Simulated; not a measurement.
# Be4B: XPS core lines

Cell: a COD entry whose atoms were relaxed with PBE, the cell held, repeated to a supercell; a hole's nearest image is 6.7 Å away.

```cif
data_Be4B
_symmetry_space_group_name_H-M 'P4/nmm:1'
_symmetry_Int_Tables_number 129
_cell_length_a 3.3690
_cell_length_b 3.3690
_cell_length_c 7.0500
_cell_angle_alpha 90.000
_cell_angle_beta 90.000
_cell_angle_gamma 90.000
loop_
_atom_site_label
_atom_site_type_symbol
_atom_site_symmetry_multiplicity
_atom_site_Wyckoff_symbol
_atom_site_fract_x
_atom_site_fract_y
_atom_site_fract_z
Be1 Be 2 a 0.0000 0.0000 0.0000
Be9 Be 2 c 0.0000 0.5000 0.4811
Be17 Be 4 f 0.0000 0.0000 0.3042
B33 B 2 c 0.0000 0.5000 0.1690
```

One atom of each set is listed; the run and its k-mesh use a cell of 40 atoms with edges of 6.74, 6.74, 7.05 Å.

Method: Kohn–Sham DFT, PBE, plane waves and PAW, scalar-relativistic, 420 eV cutoff, Γ-centred 4×4×4 k-points, Fermi–Dirac smearing 0.05 eV.

Each value is a total-energy difference between the cell with one core hole and the ground state (ΔSCF), counted from the Fermi energy. 

(1) What binding energies does the calculation give for B 1s?

Absolute PBE values can be off by an eV or more. Multiplets, satellites and widths aren't calculated.

The run took 92 s of wall time (92 s of CPU time) and 1.2 GiB at its peak, on 1 thread of Intel Xeon 6975P-C (Granite Rapids) (x86_64; 4 cores open to the job, memory cap 2.5 GiB, no GPU), a shared host with a load of 0.5 a core.

Answers

(1) 

```tsv
line	atom	first shell	E_B (eV)
B 1s	33	9 Be at 1.94–2.20 Å	186.8
```
